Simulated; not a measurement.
GeSb₄Se polymorphs, one row open

Theory: DFT PBE, scalar-relativistic, plane waves, PAW. All cells share a 420 eV cutoff and Γ-centred k meshes spaced at most about 0.3 Å⁻¹ (about 0.25 or finer for metals, 2π included). No spin polarisation.

These are static total energies at zero pressure. Rows are sorted by volume; energies count from the lowest form computed. Coordination counts Ge or Sb atoms around Se (for each partner element, those within 1.25 times its shortest distance or 1.15 times the sum of covalent radii, where it is the nearest in units of that sum or under 1.3; a plus sign parts groups by distance over the sum of covalent radii; the shortest distance is added where it exceeds 1.18 times the sum of covalent radii).

```csv
row,form,source,atoms,coordination,V (Å³/atom),gap on mesh (eV),ΔE (meV/atom)
1,P6/mmm,invented,6,Se 2 from 3.1 Å,25.5,0,0
2,F-43m,invented,6,Se 12 from 3.6 Å,27.7,0,268
3,P-6m2,invented,6,Se 3+12 from 3.4 Å,28.2,0,160
4,P-6m2,invented,6,Se 9 from 3.2 Å,28.8,0,?
5,P4/mmm,invented,6,Se 8 from 3.2 Å,29.3,0,46
6,Cmmm,invented,6,Se 6,30.9,0,258
```

The cell of row 4:

```cif
data_structure
_symmetry_space_group_name_H-M 'P-6m2'
_symmetry_Int_Tables_number 187
_cell_length_a 6.0365
_cell_length_b 6.0365
_cell_length_c 5.4700
_cell_angle_alpha 90.000
_cell_angle_beta 90.000
_cell_angle_gamma 120.000
_cell_volume 172.62
loop_
_atom_site_label
_atom_site_type_symbol
_atom_site_symmetry_multiplicity
_atom_site_Wyckoff_symbol
_atom_site_fract_x
_atom_site_fract_y
_atom_site_fract_z
_atom_site_occupancy
Ge1 Ge 1 e 0.66667 0.33333 0.00000 1
Sb1 Sb 1 c 0.33333 0.66667 0.00000 1
Sb2 Sb 3 k 0.16383 0.32765 0.50000 1
Se1 Se 1 a 0.00000 0.00000 0.00000 1
```

**Question.** Estimate the missing energy, and say where the row ranks.

**Answer.** 277 meV/atom, which puts it above row 2, the highest in the table. Counting Ge or Sb atoms around Se, row 4 has Se 9 from 3.2 Å and the lowest form (row 1) has Se 2 from 3.1 Å. Row 4 holds Sb–Sb nets (shortest 2.97 Å); in the lowest form (row 1) the shortest Sb–Sb distance is 3.07 Å, near bonding range too.

An observed structure of this formula, if there is one, may be missing.

The k mesh leaves some 4 meV/atom of noise in the energy of each metallic cell. Spin–orbit coupling, which can matter for Sb, is left out. Cells relaxed within their symmetry can be saddle points. Some candidate types were left out of the draw beforehand, so a known form may be missing.
